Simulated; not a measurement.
The calculation used DFT PBE, scalar-relativistic, plane waves, PAW, and for the lanthanide a 4f-in-core norm-conserving potential. Several structures of TmF4 were relaxed, and the powder pattern of one of them was computed from 10° to 70° in 2θ (λ = 1.5406 Å; lines under 1 % are left out).

Cu Kα1 powder pattern (kinematic, no thermal factors).
2θ (°) (relative intensity): 17.09 (100), 19.75 (36), 28.08 (34), 33.05 (32), 34.57 (16), 40.13 (2), 43.91 (29), 45.11 (20), 49.69 (14), 52.93 (13), 58.05 (9), 60.98 (20), 61.94 (9), 65.70 (6), 68.45 (4), 69.35 (6)

Task: Which structure gives it?
1. Space group F-43m (No. 216), cubic, a = 8.981 Å. Around Tm lie 4 F at 2.01 Å; F has 1 Tm at 2.01 Å.
2. Space group P-43m (No. 215), cubic, a = 4.397 Å. Around Tm lie 4 F at 2.02 Å; F is surrounded by 1 Tm at 2.02 Å.
3. Space group Im-3m (No. 229), cubic, a = 5.162 Å. Tm is surrounded by 8 F at 2.24 Å; around F lie 2 Tm at 2.24 Å and 6 F at 2.58 Å.

Result: 1. Its strongest line, at 2θ = 17.09°, has d = λ/(2 sin θ) = 5.185 Å and is the (1 1 1) reflection of the conventional F-43m cell with a = 8.981 Å. The others have their strongest lines at 20.2° (2); 24.4° (3).

The cells needn't be stable.

The lanthanide is trivalent by construction, without f bands, f moments or other valences.
